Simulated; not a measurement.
The elements of this relaxed trial crystal are hidden behind letters.

```
lattice vectors (Å)
   2.7655   -2.8761    0.0000
   2.7655    2.8761    0.0000
   0.0000    0.0000    2.4120
fractional positions
X 0.0000 0.0000 0.0000
Z 0.5000 0.5000 0.5000
Q 0.6575 0.3425 0.0000
Q 0.3425 0.6575 0.0000
Q 0.7344 0.7344 0.5000
Q 0.2656 0.2656 0.5000
```

These are results of DFT PBE, scalar-relativistic, plane waves, PAW, not measurements. The final run on the 6-atom cell used 420 eV, a Γ-centred 10×10×14 mesh, 0.02 eV smearing and no spin polarisation.

| Quantity | Value |
| --- | --- |
| Space group | Cmmm (No. 65) |
| Conventional cell | a = 5.531 Å, b = 5.752 Å, c = 2.412 Å |
| Volume per atom | 6.39 Å³ |
| Density | 0.94 g/cm³ |
| Energy over the elements | +0.205 eV/atom |
| Gap on the 10×10×14 mesh of the 6-atom cell | 0.46 eV |

Energies are uncorrected and count from the elements' standard states at the same level.

Q: X is an s-block element of period 2, Z is a p-block element of period 2 and Q is an s-block element of period 1. Which elements are they?

A: X = Li, Z = B, Q = H, so the formula is LiBH4. Density times volume gives a mean mass of 0.94 × 6.39/1.6605 = 3.6 u per atom, and this set has 3.6 u. Among the elements that the hints allow, noble gases aside, only these give it. Li is surrounded by 6 H at 1.90–1.97 Å; B is surrounded by 2 H at 1.30 Å and 4 H at 1.51 Å; around H on a site of symmetry m2m lie 2 B at 1.51 Å, 1 H at 1.81 Å, 1 Li at 1.97 Å and 4 H at 1.99 Å; 1 more site not described.

Kohn–Sham gaps at this level usually fall short of measured ones. A structure relaxed within its symmetry needn't be a true minimum.

Wall times with 6 atoms in the input, where recorded: PBE single point, 4.6 s; PBE cell relaxation (3 runs), 30 to 66 s each. They ran on one thread of Arm Neoverse N1. Launch command: `dft run input.yaml --threads 1 --pin off --max-ram 2048MiB --backend cpu --events-out ev --progress --plain --runs-dir out`. The times give a sense of scale, and aren't a controlled comparison. The hosts were shared with other jobs. The program was a development build.
